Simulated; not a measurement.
Theory: DFT PBE, scalar-relativistic, plane waves, PAW. All cells share a 420 eV cutoff and Γ-centred k meshes spaced at most about 0.3 Å⁻¹ (about 0.25 or finer for metals, 2π included). No spin polarisation.

These are static total energies at zero pressure.

Problem. Order these relaxed structures of Nb2Si2O by energy, lowest first, with the energy over the lowest of them.
A.

```
CELL_PARAMETERS angstrom
4.62942 0.00000 0.00000
0.00000 4.62942 0.00000
0.00000 0.00000 4.49891
ATOMIC_POSITIONS crystal
Nb 0.00000 0.50000 0.50000
Nb 0.50000 0.00000 0.50000
Si 0.00000 0.00000 0.00000
Si 0.00000 0.00000 0.50000
O 0.50000 0.50000 0.50000
```

B.

```
CELL_PARAMETERS angstrom
-2.55758 2.55758 3.13643
2.55758 -2.55758 3.13643
2.55758 2.55758 -3.13643
ATOMIC_POSITIONS crystal
Nb 0.75000 0.25000 0.50000
Nb 0.25000 0.75000 0.50000
Si 0.28349 0.28349 0.00000
Si 0.71651 0.71651 0.00000
O 0.00000 0.00000 0.00000
```

C.

```
CELL_PARAMETERS angstrom
3.05574 -3.15949 0.00000
3.05574 3.15949 0.00000
0.00000 0.00000 3.64832
ATOMIC_POSITIONS crystal
Nb 0.00000 0.50000 0.00000
Nb 0.50000 0.00000 0.00000
Si 0.00000 0.00000 0.50000
Si 0.50000 0.50000 0.50000
O 0.50000 0.50000 0.00000
```

D.

```
CELL_PARAMETERS angstrom
4.36323 0.00000 0.00000
-2.18161 3.77866 0.00000
0.00000 0.00000 5.27316
ATOMIC_POSITIONS crystal
Nb 0.33333 0.66667 0.00000
Nb 0.66667 0.33333 0.00000
Si 0.33333 0.66667 0.50000
Si 0.66667 0.33333 0.50000
O 0.00000 0.00000 0.00000
```

E.

```
CELL_PARAMETERS angstrom
3.22683 -1.64779 0.00000
3.22683 1.64779 0.00000
-0.21084 0.00000 6.74519
ATOMIC_POSITIONS crystal
Nb 0.68162 0.68162 0.84357
Nb 0.31838 0.31838 0.15643
Si 0.65375 0.65375 0.41439
Si 0.34625 0.34625 0.58561
O 0.00000 0.00000 0.00000
```

Solution. E (0 meV/atom), C (225 meV/atom), B (569 meV/atom), A (782 meV/atom), D (915 meV/atom). Forms: E C2/m; C Cmmm; B I4/mmm; A P4/mmm; D P6/mmm. Counting Nb or Si atoms around O (for each partner element, those within 1.25 times its shortest distance or 1.15 times the sum of covalent radii, where it is the nearest in units of that sum or under 1.3): E has O 6; C has O 6; B has O 2; A has O 4; D has O 6. E holds Si–Si nets (shortest 2.33 Å); A holds Si–Si chains (shortest 2.25 Å); D holds Si–Si nets (shortest 2.52 Å) (bonds between like non-metal atoms; other contacts aren't counted). Origin: A, B, C and D, invented; E, invented, then shaken at random and relaxed again.

A magnetic state wasn't ruled out in cells without spin, among them C2/m, Cmmm, I4/mmm, P4/mmm, P6/mmm. Cells relaxed within their symmetry can be saddle points. Some candidate types were left out of the draw beforehand, so a known form may be missing.
